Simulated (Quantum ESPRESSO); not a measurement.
CuO:

```
Cu O
1.0
     2.55255    0.00000    0.00000
     0.00000    2.55255    0.00000
     0.00000    0.00000    2.55255
Cu O
1 1
Direct
  0.00000 0.00000 0.00000
  0.50000 0.50000 0.50000
```

Measurements of this composition are mostly on another form, of space group No. 15.

Base run:

- Program: Quantum ESPRESSO 7.5
- Functional: PBEsol
- Potentials or basis: SSSP 1.3 efficiency PBE
- Cutoff: 748 eV
- Density cutoff: 5987 eV
- k mesh: 10 × 10 × 10
- Occupations: fermi-dirac, width 0.05 eV
- Spin: no spin polarisation
- Hubbard terms: Cu d U = 6 eV

Its results: band gap on the k mesh none (metal or under the smearing width); pressure 15.2 GPa.

Q: The run is repeated on the same cell with these changes: hubbard terms from Cu d U = 6 eV to Cu d U = 8 eV. What comes out?

A: Band gap on the k mesh none (metal or under the smearing width); pressure 17.8 GPa.

Caveats: the potentials were made for another functional, which shifts forces and pressure; an odd number of electrons without spin polarisation forces a metal; a magnetic or distorted state may lie lower; the run has no spin polarisation; U without spin polarisation on a metal has little footing.

Not every run made on this cell is shown here.

Of two timed runs behind this (PBEsol+U single point; inputs of 2 atoms), the shorter took 33 s of wall time and the longer 34 s, on one thread of AMD EPYC 7571. Launch command: `OMP_NUM_THREADS=1 pw.x -in pw.in > pw.out`. The hosts were shared, so the times are rough.
